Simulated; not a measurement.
All numbers below come from an electronic-structure code, DFT PBE, scalar-relativistic, plane waves, PAW. Several structures of Zr3TiN4 were relaxed, and the powder pattern of one of them was computed from 10° to 70° in 2θ (λ = 1.5406 Å; lines under 1 % are left out).

Cu Kα1 powder pattern (kinematic, no thermal factors).
```json
{"2θ (°)": "16.99", "relative intensity": "10"}
{"2θ (°)": "19.64", "relative intensity": "4"}
{"2θ (°)": "27.85", "relative intensity": "2"}
{"2θ (°)": "27.92", "relative intensity": "2"}
{"2θ (°)": "32.80", "relative intensity": "5"}
{"2θ (°)": "32.86", "relative intensity": "3"}
{"2θ (°)": "34.31", "relative intensity": "78"}
{"2θ (°)": "34.37", "relative intensity": "78"}
{"2θ (°)": "39.85", "relative intensity": "100"}
{"2θ (°)": "39.89", "relative intensity": "50"}
{"2θ (°)": "43.60", "relative intensity": "3"}
{"2θ (°)": "43.66", "relative intensity": "1"}
{"2θ (°)": "44.80", "relative intensity": "2"}
{"2θ (°)": "52.58", "relative intensity": "1"}
{"2θ (°)": "57.53", "relative intensity": "16"}
{"2θ (°)": "57.65", "relative intensity": "63"}
{"2θ (°)": "57.71", "relative intensity": "16"}
{"2θ (°)": "68.77", "relative intensity": "22"}
{"2θ (°)": "68.86", "relative intensity": "11"}
{"2θ (°)": "68.88", "relative intensity": "22"}
{"2θ (°)": "68.90", "relative intensity": "11"}
```

Question: Which structure gives it?
A.

Space group P4/mmm (No. 123). a = 3.204 Å, b = 3.204 Å, c = 9.033 Å, α = 90.00°, β = 90.00°, γ = 90.00°
```
atom  site  symmetry       x       y       z
  Zr    2g       4mm  0.0000  0.0000  0.7416
  Zr    1c     4/mmm  0.5000  0.5000  0.0000
  Ti    1d     4/mmm  0.5000  0.5000  0.5000
   N    1b     4/mmm  0.0000  0.0000  0.5000
   N    2h       4mm  0.5000  0.5000  0.2573
   N    1a     4/mmm  0.0000  0.0000  0.0000
```

B.

Space group Pm-3m (No. 221). a = 4.527 Å, b = 4.527 Å, c = 4.527 Å, α = 90.00°, β = 90.00°, γ = 90.00°
| atom | site | symmetry | x | y | z |
| --- | --- | --- | --- | --- | --- |
| Zr | 3d | 4/mm.m | 0.0000 | 0.0000 | 0.5000 |
| Ti | 1b | m-3m | 0.5000 | 0.5000 | 0.5000 |
| N | 3c | 4/mm.m | 0.5000 | 0.5000 | 0.0000 |
| N | 1a | m-3m | 0.0000 | 0.0000 | 0.0000 |

C.

Space group Cmmm (No. 65). a = 6.385 Å, b = 9.033 Å, c = 3.201 Å, α = 90.00°, β = 90.00°, γ = 90.00°
```tsv
atom	site	symmetry	x	y	z
Zr	4e	..2/m	0.2500	0.7500	0.0000
Zr	2c	mmm	0.5000	0.0000	0.5000
Ti	2d	mmm	0.0000	0.0000	0.5000
N	4g	2mm	0.7601	0.0000	0.0000
N	4j	m2m	0.5000	0.7449	0.5000
```

Answer: C. Its strongest line, at 2θ = 39.85°, has d = λ/(2 sin θ) = 2.260 Å and is the (2 0 1) reflection of the conventional Cmmm cell with a = 6.385 Å, b = 9.033 Å, c = 3.201 Å. The others have their strongest lines at 34.3° (A); 34.3° (B).

The cells needn't be stable.
